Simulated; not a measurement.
Theory: DFT PBE, scalar-relativistic, plane waves, PAW. All cells share a 420 eV cutoff and Γ-centred k meshes spaced about 0.3 Å⁻¹ or finer (0.25 for metals, 2π included). No spin polarisation.

All energies are static (0 K, no zero-point motion).

Two relaxed structures of MgCd4S3:

A.

```
Mg Cd S
1.0
     4.06616    0.00000    0.00000
    -2.03308    3.52140    0.00000
     0.00000    0.00000   14.43818
Mg Cd S
1 4 3
Cartesian
  0.0000 2.3476 3.8348
  0.0000 0.0000 0.4511
  2.0331 1.1738 7.2602
  0.0000 0.0000 10.8762
  0.0000 2.3476 13.0445
  0.0000 0.0000 3.0337
  0.0000 2.3476 6.2831
  2.0331 1.1738 9.8072
```

B.

```
Mg Cd S
1.0
     3.84498    0.00000    0.00000
    -1.92249    3.32985    0.00000
     0.00000    0.00000   14.69146
Mg Cd S
1 4 3
Direct
  0.00000 0.00000 0.00000
  0.66667 0.33333 0.39191
  0.33333 0.66667 0.60809
  0.66667 0.33333 0.20838
  0.33333 0.66667 0.79162
  0.00000 0.00000 0.50000
  0.33333 0.66667 0.09921
  0.66667 0.33333 0.90079
```

**Question.** Which would you expect to be lower, and how large is the difference?

**Answer.** B is lower, by 24 meV/atom. A has space group P3m1 (No. 156), 25.8 Å³/atom and no gap on its mesh; B has space group P-3m1 (No. 164), 23.5 Å³/atom and a gap of 0.89 eV. Counting S atoms around Cd and Mg (those within 1.25 times the shortest such distance or 1.15 times the sum of covalent radii; the shortest distance is added where it is long for a bond; a slash parts the counts of unlike sites), A has Mg 4, Cd 1/3/3 from 4.0 Å/4 and B has Mg 6, Cd 3. The denser one is the lower, and pressure would at first widen the difference. In A, Mg has 4 S at 2.45–2.48 Å; around Cd on its first site lie 1 S at 2.58 Å and 3 Cd at 2.99 Å; S on its first site has 3 Mg at 2.48 Å and 1 Cd at 2.58 Å; 5 more sites not described. In B, Mg is surrounded by 6 S at 2.66 Å; Cd on its first site has 1 Cd at 2.70 Å and 3 S at 2.73 Å; S on a site of symmetry -3m is surrounded by 6 Cd at 2.73 Å; 2 more sites not described. Both come from trial cells of a structure search.

Kohn–Sham gaps at this level usually fall short of measured ones. The zero gap of P3m1 may come from the functional, which often closes small gaps, or the cell may be a true semimetal. With atoms moved at random, B came back. A had no clear such test and can be a saddle point.

Wall times, where recorded: PBE cell relaxation (2 runs, 8 atoms), 93 s to 11 min each on one thread; PBE phonon run, 31 min on 3 threads. They ran on Intel Xeon Platinum 8259CL (Skylake/Cascade Lake). Launch command of the longest: `dft run input.yaml --threads 3 --pin off --max-ram 7680MiB --backend cpu --events-out ev --progress --plain --runs-dir out`. The times give a sense of scale, and aren't a controlled comparison. The hosts were shared with other jobs. The program was a development build.
